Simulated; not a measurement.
input.yaml

```yaml
crystal:
  lattice:
    - [0.0, 3.2840539893, 3.2840539893]
    - [3.2840539893, 0.0, 3.2840539893]
    - [3.2840539893, 3.2840539893, 0.0]
  atoms:
    - { symbol: Sn, position: [0.5, 0.5, 0.5] }
    - { symbol: Sn, position: [0.75, 0.75, 0.75] }
hamiltonian:
  xc: r2scan
  pseudopotentials:
    kind: paw
    paw:
      Sn: "pseudopotentials/Sn.paw"
basis:
  ecutwfc: 500
  fft_grid_basis: typed
kpoints:
  mp_grid: { grid: [8, 8, 8], shift: [0, 0, 0] }
magnetization:
  spin_polarized: false
scf:
  occupations: { method: methfessel_paxton, width: 0.03 }
  lower_state_search: "off"
output:
  stress: true
  write_density: true
  write_potential: true
  elf: true
  volumetric_format: npy
```

Output

```
Engine: dft, aarch64-unknown-linux-gnu
Pseudopotentials: kind: paw
Pseudopotential: Sn, paw, valence charge 14, recommended cutoff 500 eV (meta_gga) 
Functional definition: r2SCAN
  parameter k0 = 0.174
  parameter k1 = 0.065
  parameter a1 = 4.9479
  exchange = r2scan_x(k0 = k0, k1 = k1, a1 = a1)
  correlation = r2scan_c
Crystal: 2 atoms, lattice volume = 70.837 Å³
Basis set: ecut = 500 eV, 1807 PW (Γ), exchange–correlation on 144×144×144 points (64 copies of the dense FFT grid, shifted against one another)
Bands: 18, of which v1, the nominal top of the filled ones, is band 14 counted from 1 (13 counted from 0)
Symmetry: 48 space group operations
Space group: Fd-3m (ITA 227), of the structure as read, at distance tolerance 4.1e-5 Å
k-points: 29 of 512
Non-local potential: Sn, projectors of the file, l = 0: 2, l = 1: 2, l = 2: 2, l = 3: 2
PAW form: soft (Blöchl's): semilocal exchange-correlation on the pseudo side does not see the compensation charge
PAW frozen core: Sn, regenerated for the run's functional (the file was generated under x = pbe(κ = 0.804, μ = 0.2195149727645171), c = pbe(β = 0.06672455060314922))
PAW one-centre angular grid: Sn, 590 points (default); XC on 249 of its mesh's 2787 points in the sphere
Initial density: superposition of atomic densities (neutral atoms: chi_scale 0, normalization atom), corrected by the library's trained network
Initial wavefunctions: pseudopotential atomic-orbital guess
Functional: x = r2scan, c = r2scan; τ floored in thin density (d = 2e-4 eV/Å³)
SCF iter   1: F=—  HF=-12077.265003 eV  |F-HF|=—  |Δ(HF+E_count)|=         —  Δρ=4.96e-3  dr2=7.24e-3  dr2_τ=4.51e-3  ethr=1.77e-3  ⟨swp⟩=6.2  Hψ=2852  notcnv=0
SCF iter   2: F=—  HF=-12077.272515 eV  |F-HF|=—  |Δ(HF+E_count)|=   7.51e-3  S|Δr|=    0.00e0  Δρ=1.86e-3  dr2=1.13e-3  dr2_τ=2.28e-5  ethr=2.59e-5  ⟨swp⟩=2.0  Hψ=1273  notcnv=0
SCF iter   3: F=—  HF=-12077.272749 eV  |F-HF|=—  |Δ(HF+E_count)|=   2.34e-4  S|Δr|=    0.00e0  Δρ=6.64e-4  dr2=1.46e-4  dr2_τ=5.07e-6  ethr=4.04e-6  ⟨swp⟩=2.7  Hψ=938  notcnv=0
SCF iter   4: F=—  HF=-12077.272716 eV  |F-HF|=—  |Δ(HF+E_count)|=   3.23e-5  S|Δr|=    0.00e0  Δρ=7.46e-5  dr2=2.47e-6  dr2_τ=8.49e-8  ethr=5.20e-7  ⟨swp⟩=2.1  Hψ=878  notcnv=0
SCF iter   5: F=—  HF=-12077.272715 eV  |F-HF|=—  |Δ(HF+E_count)|=   1.64e-6  S|Δr|=    0.00e0  Δρ=7.03e-6  dr2=1.83e-8  dr2_τ=6.40e-10  ethr=3.57e-10  ⟨swp⟩=8.9  Hψ=4076  notcnv=0
SCF iter   6: F=-12077.272715 eV  HF=-12077.272715 eV  |F-HF|=8.31e-10  |Δ(HF+E_count)|=   2.35e-8  S|Δr|=    0.00e0  Δρ=1.32e-6  dr2=1.51e-9  dr2_τ=9.92e-11  ethr=6.52e-11  ⟨swp⟩=5.8  Hψ=2960  notcnv=0
SCF 1 converged in 6 iterations: F = -12077.272715 eV  dr2 = 1.51e-9
SCF converged after 6 iterations
Stability not checked: this state was not tested for a lower state beside it, because cold or Methfessel-Paxton smearing, or corrected tetrahedra, fill the levels in a way that the test cannot read (fill_not_monotonic; see scf.lower_state_search)
Free energy (F): -12077.272715 eV
Harris-Foulkes:  -12077.272715 eV  (|F-HF|=8.31e-10)
Internal energy: -12077.272690 eV  (E = F + TS)
E sigma→0 (E₀):  -12077.272708 eV
Entropy (-TS):   -0.000025 eV (-0.012 meV/atom)
Fermi energy:    7.321774 eV
Step filling:    the computed levels leave a gap of 0.0000 eV = 0.0 smearing widths at the electron count; against every level under it full and every level over it empty, smearing changes F+E_penalty+E_count by -0.041 meV and its σ→0 estimate by -0.035 meV
--- Per-component energies (eV) ---
  E_band       = -277.957412
  E_kinetic    = 373.249279
  E_local      = -2346.186205  (includes V_loc(G=0)·N_el)
  E_nonlocal   = -64.894083
  E_hartree    = 1343.747943
  E_xc         = -747.730200
  E_vxc        = -207.166088  (∫ρ·V_xc dr)
  E_paw        = -8322.211039  (= ΣΔE_a)
  E_vpaw       = -733.739227  (= ΣTr[D̂ρ^β])
  E_aug_tail   = -0.000001  (compensation charges beyond the density's cutoff)
  E_vtau       = 13.285329  (kinetic-family band-sum trace: ∫τ·v_τ [+ j·A + Jᵃ·Aᵃ] dr)
  E_ewald      = -2314.719024
  E_core_change = 1.470640  (= ΣΔE_core)
  E_smearing   = -0.000025  (= −TS)
  E_closure    = -0.000000  (closes the sum)
  Σ components = -12077.272715   (vs F -12077.272715, Δ=0.00e0)
--- Stress (GPa, compression-positive) ---
       -0.040932       0.000000      -0.000000
        0.000000      -0.040932       0.000000
       -0.000000       0.000000      -0.040932
  P = ⅓ Tr σ = -0.0409 GPa (-0.409 kbar)
--- Band table (eV; the first three rows and the last of 29) ---
  k-point 0: bands = ["-15.0828", "-15.0828", "-15.0828", "-15.0241", "-15.0241", "-14.7283", "-14.7283", "-14.7283", "-14.7167", "-14.7167", "-3.5769", "6.6875", "7.3148", "7.3148", "7.3148", "9.5282", "9.5282", "9.5282"]
  k-point 1: bands = ["-15.0932", "-15.0932", "-15.0792", "-15.0095", "-15.0095", "-14.7480", "-14.7480", "-14.7328", "-14.6996", "-14.6996", "-3.4233", "5.0645", "7.0318", "7.0318", "7.9353", "9.8965", "9.8965", "10.2456"]
  k-point 2: bands = ["-15.1075", "-15.1075", "-15.0703", "-14.9858", "-14.9858", "-14.7686", "-14.7686", "-14.7438", "-14.6844", "-14.6844", "-2.9799", "3.1569", "6.5590", "6.5590", "7.7305", "10.4522", "10.4522", "11.9649"]
  k-point 28: bands = ["-15.1492", "-15.1492", "-14.9466", "-14.9466", "-14.8774", "-14.8774", "-14.8352", "-14.8352", "-14.6376", "-14.6376", "-0.3675", "-0.3675", "4.2012", "4.2012", "10.8560", "10.8560", "11.5189", "11.5189"]
```

Command:

```sh
dft run input.yaml --threads 2 --pin off --max-ram 5120MiB --backend cpu --events-out ev --progress --plain --runs-dir out
```

On 2 threads of Arm Neoverse V1 (shared host) this took about 4.2 s of wall time and 8.1 s of CPU time, with 0.55 GiB at the peak.
